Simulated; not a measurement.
Predict the output of the script below (the Python package of the program (0.2.0)).

Script `prototypes_ca3mg.py`:
```python
import dft as az
import numpy as np


def fe3al(a_site, b_site, a):
    return (
        az.Lattice.fcc(a)
        .space_group(225)
        .atom(a_site, (0, 0, 0))
        .atom(b_site, (0.5, 0.5, 0.5))
        .atom(b_site, (0.25, 0.25, 0.25))
        .primitive()
    )


def cu3au(A, B, a):
    return (
        az.Lattice.cubic(a)
        .space_group(221)
        .atom(A, (0, 0, 0))
        .atom(B, (0, 0.5, 0.5))
    )


def reo3(A, B, a):
    return (
        az.Lattice.cubic(a)
        .space_group(221)
        .atom(A, (0, 0, 0))
        .atom(B, (0.5, 0, 0))
    )


def solve(name, crystal, relax=True):
    calc = (
        crystal.calculation()
        .functional("PBEsol")
        .basis(17 * az.Ha)
        .kpoints(spacing=0.3)
        .occupations("cold", width=0.1)
        .stress()
        .band_table()
    )
    if relax:
        calc = calc.relax(force_tolerance=0.03, max_steps=60, cell=True)
    return calc.run(threads=1)

def bulk_modulus(name, outcome, step=0.02):
    # B = -V dP/dV from the pressures of two uniformly scaled cells, atoms held at their fractions
    pressure = []
    for factor in (1 - step, 1.0, 1 + step):
        cell = az.Crystal(lattice=az.Lattice.of(outcome.lattice.cell_ang * factor ** (1 / 3)))
        for site in outcome.report["lattice"]["sites"]:
            cell = cell.atom(site["symbol"], site["position_frac"])
        pressure.append(np.trace(solve(name, cell, relax=False).report["stress_gpa"]) / 3)
    slope, bend = (pressure[0] - pressure[2]) / (2 * step), abs(pressure[0] + pressure[2] - 2 * pressure[1])
    # a jump of mesh or basis between the cells shows as a kink: no modulus then
    return float(slope) if bend < 12 * step**2 * abs(slope) + 0.15 and abs(pressure[1]) < 1.5 else float("nan")


def volume_per_atom(outcome):
    return abs(np.linalg.det(outcome.lattice.cell_ang)) / len(outcome.lattice.sites)


def pressure_gpa(outcome):
    return float(np.trace(outcome.report["stress_gpa"]) / 3)


def main() -> None:
    phases = {}
    phases["Fe3Al"] = fe3al("Mg", "Ca", 8.4)
    phases["Cu3Au"] = cu3au("Mg", "Ca", 5.29)
    phases["ReO3"] = reo3("Mg", "Ca", 5.77)

    done = {}
    for name, crystal in phases.items():
        try:
            done[name] = solve(name, crystal)
        except az.NonConvergedError as error:
            print(name, "did not converge:", str(error)[:120])

    energy = {name: o.report["energy_sigma0_ev"] / len(o.lattice.sites) for name, o in done.items()}
    lowest = min(energy.values())
    rows = [(name, len(o.lattice.sites), 1000 * (energy[name] - lowest), volume_per_atom(o), pressure_gpa(o), bulk_modulus(name, o)) for name, o in done.items()]
    rows.sort(key=lambda row: row[2])
    print("     phase       atoms  dE (meV/atom)  V (A^3/atom)     P (GPa)     B (GPa)")
    for row in rows:
        print(f"{str(row[0]):>10}  {row[1]:10d}  {row[2]:13.1f}  {row[3]:12.3f}  {row[4]:10.2f}  {row[5]:10.0f}")
    print("lowest in energy:", rows[0][0])


if __name__ == "__main__":
    main()
```

```console
$ python prototypes_ca3mg.py
     phase       atoms  dE (meV/atom)  V (A^3/atom)     P (GPa)     B (GPa)
     Cu3Au           4            0.0        35.001        0.05          21
     Fe3Al           4           51.2        34.501        0.04          19
      ReO3           4          599.9        58.396        0.02          11
lowest in energy: Cu3Au
```

Notes:
- For the metals among these phases the mesh is modest: differences between phases can be off by up to 40 meV an atom.
- Pressure is positive in compression.
- The cells are built on prototypes, so most aren't the phase found in nature. Rows bear the name of their start, and a relaxation keeps or raises the symmetry. Differences under about 40 meV an atom lie within the error of mesh and functional.
- Run time: 58 s on 1 thread of Arm Neoverse V2, on a shared host, peak memory 0.53 GiB.

(Lines on the test bed's own set-up are left out of the output.)
